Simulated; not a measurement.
A trial cell of TiAl3N4, before relaxation:

Space group I4/mmm (No. 139). a = 4.676 Å, b = 4.676 Å, c = 9.353 Å, α = 90.00°, β = 90.00°, γ = 90.00°
```
atom  site  symmetry       x       y       z
  Ti    2b     4/mmm  0.5000  0.5000  0.0000
  Al    2a     4/mmm  0.0000  0.0000  0.0000
  Al    4d      -4m2  0.0000  0.5000  0.2500
   N    4e       4mm  0.5000  0.5000  0.2500
   N    4c      mmm. 0.0000  0.5000  0.0000
```

Theory: DFT PBE, scalar-relativistic, plane waves, PAW. Cutoff 420 eV, Gaussian smearing, Γ-centred meshes. Cell and atoms relax first on a coarse mesh and then on a finer one. In between, the cell is made exact in the group found at 0.06 Å. In metals the finer mesh still leaves noise of several meV/atom or more. The steps can't lower the symmetry of their start. Collinear spin, starting moments Ti 1.0 μB.

A guess keeps its type if space group and coordination stay and the shape of the cell changes little (axis ratios within about 15 %, angles within 6°); the volume may change.

Task: Does this structure survive the relaxation?

Result: It keeps its type. The symmetry stays I4/mmm (No. 139). The volume per atom shrinks by 30.8 %, from 12.8 to 8.8 Å³. The shortest distance goes from 2.34 Å (Al–N and Ti–N) to 1.99 Å (Al–N). The ratio c/a of the conventional cell changes by a factor of 1.00. Counting neighbours within 15 % of an atom's shortest distance, the start has Al 6, N 6, Ti 6 and the end Al 6, N 6, Ti 6.

Energies over the elements count from the elements' standard structures at the same level (N₂ as a molecule), with no fitted energy shifts.

Task: At what energy does it end?

Result: −1.17 eV/atom.

The last run used collinear spin, a 12×12×12 mesh for its 8-atom cell and Gaussian smearing of 0.10 eV. Symmetry constrained the relaxation, so the result can be a saddle point. Another cell of TiAl3N4 relaxed alike but without spin, in P4/mmm, lies 67 meV/atom lower, so this cell isn't the stable form at this level.

Wall-clock times with 8 atoms in the input, where recorded: PBE single point, 49 s; PBE cell relaxation (3 runs), 5.4 to 11 min each. They ran on one thread of Intel Xeon at 2.5 GHz (Skylake/Cascade Lake). Launch command: `dft run input.yaml --threads 1 --pin off --max-ram 2560MiB --backend cpu --events-out ev --progress --plain --runs-dir out`. The times give a sense of scale, and aren't a controlled comparison. The hosts were shared, and the program was a development build.
